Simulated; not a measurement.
# An added P started as a split pair with a P atom in zincblende AlP, 65 atoms, charge −3

Theory: DFT, PBEsol, PAW, plane waves.

Command:

```sh
dft run in.yaml --threads 7 --pin off --max-ram 13300MiB --runs-dir r --events-out ev --progress --plain
```

The input less its lattice and atoms:

```yaml
crystal:
  symmetry: { detect: false }
kpoints:
  mp_grid: { grid: [1, 1, 1], shift: [0.25, 0.25, 0.25] }
hamiltonian:
  xc: pbesol
total_charge: -3
scf:
  occupations: { method: fermi_dirac, width: 0.01 }
relax:
  f_tol: 0.03
  max_steps: 80
  escape_saddle: false
  adjacent_minimum: "off"
output:
  forces: true
  eigenvalues: true
  populations: true
  charged_corrections: { epsilon: 9.8 }
```

Start:

```xyz
65
Lattice="10.9400 0.0000 0.0000 0.0000 10.9400 0.0000 0.0000 0.0000 10.9400" Properties=species:S:1:pos:R:3 pbc="T T T"
Al    0.0456    0.0124    0.0040
Al    0.0007   10.9101    5.4850
Al   10.9164    5.4803   10.9311
Al   10.9187    5.4565    5.4684
Al    5.4395   10.9199   10.9336
Al    5.4771   10.9296    5.4494
Al    5.4380    5.4921   10.9194
Al    5.4592    5.4424    5.4421
Al    2.7334    2.7502    0.0059
Al    2.7295    2.7654    5.4774
Al    2.7580    8.2091   10.9309
Al    2.7164    8.1941    5.4607
Al    8.1517    2.7415    0.0209
Al    8.2150    2.7321    5.4377
Al    8.2235    8.1818    0.0002
Al    8.1836    8.1755    5.4683
Al    2.7563    0.0126    2.7508
Al    2.7208    0.0088    8.2186
Al    2.7188    5.4583    2.7449
Al    2.7142    5.5234    8.1562
Al    8.2350    0.0162    2.7056
Al    8.1757   10.8863    8.1898
Al    8.2042    5.5017    2.7310
Al    8.2057    5.4673    8.2027
Al   10.9137    2.7436    2.7272
Al   10.9021    2.7655    8.1745
Al   10.9261    8.1735    2.7550
Al   10.9295    8.1769    8.1801
Al    5.4381    2.6882    2.7100
Al    5.4460    2.7148    8.1860
Al    5.4606    8.2113    2.7249
Al    5.4872    8.2182    8.2010
P     1.4034    1.3761    1.3630
P     1.3849    1.3766    6.8488
P     1.3355    6.8219    1.3560
P     1.3414    6.8427    6.8668
P     6.8728    1.3354    1.3819
P     6.8099    1.3538    6.8423
P     6.8755    6.7941    1.3997
P     5.9862    5.9876    6.8107
P     4.0779    4.1041    1.3368
P     4.0757    4.1482    6.8780
P     4.0718    9.5755    1.3675
P     4.1452    9.5667    6.8535
P     9.5518    4.1198    1.3628
P     9.5597    4.0677    6.8321
P     9.5799    9.5666    1.3744
P     9.5620    9.6018    6.8366
P     4.1150    1.3870    4.0915
P     4.1059    1.3689    9.5347
P     4.1139    6.8298    4.1439
P     4.1187    6.8330    9.5549
P     9.5671    1.3450    4.0955
P     9.5528    1.3758    9.5941
P     9.5610    6.8805    4.1238
P     9.5513    6.8504    9.5673
P     1.3862    4.0786    4.1426
P     1.3744    4.0987    9.5702
P     1.3740    9.5780    4.0830
P     1.3945    9.5603    9.5408
P     6.8645    4.0945    4.1004
P     6.8266    4.0933    9.5514
P     6.8679    9.5827    4.1245
P     6.8625    9.6015    9.6255
P     7.7033    7.6817    6.8748
```

Steps:

```tsv
step	energy less the first (eV)	largest force component (eV/Å)
start	0.000	30.553
1	-12.887	8.892
2	-15.868	2.043
3	-16.185	0.737
4	-16.253	0.161
5	-16.256	0.040
6	-16.256	0.008
```

A structure on the way, about -15.87 eV from the start:

```
Al P
1.0
    10.94000    0.00000    0.00000
     0.00000   10.94000    0.00000
     0.00000    0.00000   10.94000
Al P
32 33
Direct
  0.00102 0.00033 0.99807
  0.00503 0.00415 0.49849
  0.00069 0.49890 0.00154
  0.99869 0.50011 0.50030
  0.49828 0.00072 0.00121
  0.50090 0.99931 0.49994
  0.49849 0.49983 0.99750
  0.48694 0.48557 0.48426
  0.24978 0.25070 0.99846
  0.24502 0.24653 0.49864
  0.24817 0.75008 0.00136
  0.25055 0.74919 0.50030
  0.74849 0.24770 0.00215
  0.74919 0.25002 0.49930
  0.75059 0.74919 0.99863
  0.76283 0.76425 0.48177
  0.25012 0.00121 0.25027
  0.25065 0.99880 0.75040
  0.24870 0.49931 0.24901
  0.25086 0.50124 0.74863
  0.75227 0.00144 0.24709
  0.74900 0.99613 0.74933
  0.75054 0.50090 0.24755
  0.74586 0.50124 0.74914
  0.99928 0.24984 0.24905
  0.99738 0.25146 0.74967
  0.00132 0.75037 0.24845
  0.99612 0.74900 0.74865
  0.49865 0.24782 0.24801
  0.49894 0.25101 0.74897
  0.49972 0.75101 0.24712
  0.50300 0.74721 0.74859
  0.12578 0.12540 0.12437
  0.12537 0.12516 0.62879
  0.12437 0.62455 0.12621
  0.12400 0.62545 0.62650
  0.62486 0.12386 0.12675
  0.62463 0.12476 0.62622
  0.62506 0.62426 0.12435
  0.55378 0.55304 0.65259
  0.37445 0.37484 0.12413
  0.36527 0.36736 0.62340
  0.37303 0.87620 0.12541
  0.37750 0.87356 0.62566
  0.87509 0.37431 0.12543
  0.87276 0.37622 0.62521
  0.87627 0.87497 0.12393
  0.88321 0.88438 0.62195
  0.37556 0.12488 0.37565
  0.37533 0.12543 0.87477
  0.37343 0.62653 0.37130
  0.37286 0.62803 0.87826
  0.87522 0.12578 0.37503
  0.87379 0.12466 0.87506
  0.87894 0.62512 0.37097
  0.87570 0.62122 0.87821
  0.12389 0.37522 0.37548
  0.12506 0.37579 0.87451
  0.12686 0.87503 0.37508
  0.12457 0.87362 0.87384
  0.62713 0.37269 0.37010
  0.62654 0.37168 0.87874
  0.62452 0.87990 0.36963
  0.62229 0.87614 0.87959
  0.69398 0.69315 0.64743
```

End:

```xyz
65
Lattice="10.9400 0.0000 0.0000 0.0000 10.9400 0.0000 0.0000 0.0000 10.9400" Properties=species:S:1:pos:R:3 pbc="T T T"
Al   10.9311   10.9328   10.8987
Al    0.0620    0.0635    5.4509
Al    0.0052    5.4520    0.0336
Al   10.9207    5.4707    5.4712
Al    5.4505    0.0067    0.0335
Al    5.4690   10.9225    5.4711
Al    5.4436    5.4453   10.9028
Al    5.2169    5.2186    5.2741
Al    2.7358    2.7372   10.9131
Al    2.6775    2.6792    5.4424
Al    2.6907    8.2109    0.0147
Al    2.7452    8.2098    5.4700
Al    8.2091    2.6925    0.0145
Al    8.2083    2.7468    5.4700
Al    8.2159    8.2176   10.9262
Al    8.4497    8.4511    5.1716
Al    2.7466   10.9252    2.7285
Al    2.7624   10.8958    8.2125
Al    2.7374    5.4456    2.7306
Al    2.7584    5.4673    8.2131
Al    8.2315    0.0218    2.7019
Al    8.1933   10.8669    8.1863
Al    8.2107    5.4640    2.6968
Al    8.1757    5.5015    8.2215
Al   10.9236    2.7482    2.7285
Al   10.8941    2.7641    8.2124
Al    0.0202    8.2331    2.7017
Al   10.8654    8.1949    8.1865
Al    5.4441    2.7391    2.7304
Al    5.4656    2.7603    8.2131
Al    5.4624    8.2124    2.6968
Al    5.4995    8.1769    8.2217
P     1.3641    1.3656    1.3614
P     1.3719    1.3735    6.8847
P     1.3730    6.8331    1.3896
P     1.3624    6.8406    6.8440
P     6.8317    1.3746    1.3896
P     6.8389    1.3641    6.8439
P     6.8306    6.8322    1.3453
P     6.0862    6.0882    7.2043
P     4.0934    4.0951    1.3621
P     3.9711    3.9729    6.8433
P     4.0824    9.5700    1.3647
P     4.1363    9.5411    6.8448
P     9.5683    4.0840    1.3648
P     9.5394    4.1378    6.8447
P     9.5861    9.5878    1.3525
P     9.6813    9.6829    6.7894
P     4.1016    1.3571    4.1065
P     4.1099    1.3629    9.5754
P     4.0791    6.8656    4.0551
P     4.0559    6.8743    9.6265
P     9.5810    1.3861    4.1062
P     9.5483    1.3506    9.5532
P     9.6392    6.8162    4.0170
P     9.5891    6.8021    9.6341
P     1.3554    4.1031    4.1066
P     1.3614    4.1113    9.5756
P     1.3846    9.5826    4.1061
P     1.3490    9.5500    9.5532
P     6.8640    4.0807    4.0553
P     6.8727    4.0578    9.6261
P     6.8145    9.6407    4.0173
P     6.8004    9.5905    9.6338
P     7.6282    7.6289    7.1056
```

The run converged.

Time: 64 s of wall time on 7 threads of a Neoverse-V2 processor, on a host shared with other runs; peak host memory 1.8 GiB.

Question: How much energy did the relaxation gain, and which atom moved most?

Answer: 16.26 eV in 6 steps, from a start with small random displacements (neighbours that lie too close to an added atom are first pushed off); atom 16 (Al) moved 0.48 Å, the median atom 0.05 Å (drift of the whole cell removed).

The run had no spin, and a state with a moment may lie lower. The one k point has no symmetry partners, which can distort the end along one axis.
